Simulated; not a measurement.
An input:

```yaml
crystal:
  lattice:
    - [2.308307611, 0.0, 0.0]
    - [0.0, 2.308307611, 0.0]
    - [0.0, 0.0, 2.308307611]
  atoms:
    - { symbol: Co, position: [0.0, 0.0, 0.0] }
hamiltonian:
  xc: pbesol
  pseudopotentials:
    kind: paw
    paw:
      Co: "pseudopotentials/Co.paw"
basis:
  ecutwfc: 420
  fft_grid_basis: typed
kpoints:
  mp_grid: { grid: [16, 16, 16], shift: [0, 0, 0] }
magnetization:
  spin_polarized: false
scf:
  occupations: { method: fermi_dirac, width: 0.1 }
  lower_state_search: "off"
output:
  stress: true
```

Output

```
Warning: the record states the generating functional pbe (its physics header spells it `PBE`), which answers neither for hamiltonian.xc's functional nor for the pbesol family's — results may be inconsistent (PPs are generated against a specific XC)
Engine: dft, aarch64-unknown-linux-gnu
Pseudopotentials: kind: paw
Pseudopotential: Co, paw, valence charge 17, recommended cutoff 420 eV (normal) 
Functional definition: PBEsol
  exchange = pbesol_x
  correlation = pbesol_c
Crystal: 1 atoms, lattice volume = 12.299 Å³
Basis set: ecut = 420 eV, 251 PW (Γ)
Bands: 13, of which v1, the nominal top of the filled ones, is band 9 counted from 1 (8 counted from 0)
Symmetry: 48 space group operations
Space group: Pm-3m (ITA 221), of the structure as read, at distance tolerance 2.3e-5 Å
k-points: 165 of 4096
Non-local potential: Co, projectors of the file, l = 0: 3, l = 1: 2, l = 2: 3, l = 3: 1
PAW form: soft (Blöchl's): semilocal exchange-correlation on the pseudo side does not see the compensation charge
PAW frozen core: Co, regenerated for the run's functional, and the local potential with it (the file was generated under x = pbe(κ = 0.804, μ = 0.2195149727645171), c = pbe(β = 0.06672455060314922))
PAW one-centre angular grid: Co, 590 points (default); XC on 64 Gauss nodes
Initial density: superposition of atomic densities (neutral atoms: chi_scale 0, normalization atom), corrected by the library's trained network
Initial wavefunctions: pseudopotential atomic-orbital guess
Functional: x = pbesol(κ = 0.804, μ = 0.12345679012345678), c = pbesol(β = 0.046)
SCF iter   1: F=—  HF=-5091.930546 eV  |F-HF|=—  |Δ(HF+E_count)|=         —  Δρ=2.81e-2  dr2=5.38e-2  ethr=1.77e-3  ⟨swp⟩=5.1  Hψ=10832  notcnv=0
SCF iter   2: F=—  HF=-5091.922209 eV  |F-HF|=—  |Δ(HF+E_count)|=   8.34e-3  Δρ=1.23e-2  dr2=1.17e-2  ethr=3.16e-4  ⟨swp⟩=1.9  Hψ=3898  notcnv=0
SCF iter   3: F=—  HF=-5091.920126 eV  |F-HF|=—  |Δ(HF+E_count)|=   2.08e-3  Δρ=1.13e-3  dr2=1.19e-4  ethr=6.86e-5  ⟨swp⟩=1.4  Hψ=2303  notcnv=0
SCF iter   4: F=—  HF=-5091.920103 eV  |F-HF|=—  |Δ(HF+E_count)|=   2.36e-5  Δρ=1.40e-4  dr2=3.67e-7  ethr=7.00e-7  ⟨swp⟩=2.2  Hψ=3118  notcnv=0
SCF iter   5: F=—  HF=-5091.920108 eV  |F-HF|=—  |Δ(HF+E_count)|=   5.44e-6  Δρ=2.42e-5  dr2=1.52e-8  ethr=2.16e-9  ⟨swp⟩=2.1  Hψ=2794  notcnv=0
SCF iter   6: F=-5091.920108 eV  HF=-5091.920108 eV  |F-HF|=1.54e-10  |Δ(HF+E_count)|=   4.74e-9  Δρ=2.22e-6  dr2=1.39e-10  ethr=8.95e-11  ⟨swp⟩=2.4  Hψ=6601  notcnv=0
SCF 1 converged in 6 iterations: F = -5091.920108 eV  dr2 = 1.39e-10
SCF converged after 6 iterations
Free energy (F): -5091.920108 eV
Harris-Foulkes:  -5091.920108 eV  (|F-HF|=1.54e-10)
Internal energy: -5091.821870 eV  (E = F + TS)
E sigma→0 (E₀):  -5091.870989 eV
Entropy (-TS):   -0.098238 eV (-98.238 meV/atom)
Fermi energy:    15.766543 eV
--- Per-component energies (eV) ---
  E_band       = -287.089860
  E_kinetic    = 454.616377
  E_local      = -3106.787166  (includes V_loc(G=0)·N_el)
  E_nonlocal   = 458.811513
  E_hartree    = 1300.614069
  E_xc         = -156.719222
  E_vxc        = -203.153328  (∫ρ·V_xc dr)
  E_paw        = -1484.956438  (= ΣΔE_a)
  E_vpaw       = -491.805073  (= ΣTr[D̂ρ^β])
  E_aug_tail   = 0.000049  (compensation charges beyond the density's cutoff)
  E_ewald      = -2557.589473
  E_core_change = 0.188419  (= ΣΔE_core)
  E_smearing   = -0.098238  (= −TS)
  E_closure    = 0.000000  (closes the sum)
  Σ components = -5091.920108   (vs F -5091.920108, Δ=0.00e0)
--- Stress (GPa, compression-positive) ---
      -13.298217       0.000000       0.000000
        0.000000     -13.298217       0.000000
        0.000000       0.000000     -13.298217
  P = ⅓ Tr σ = -13.2982 GPa (-132.982 kbar)
```

Run time: the PBEsol equation of state behind this took 0.8 s on 2 threads (processor not recorded). The program was a development build.
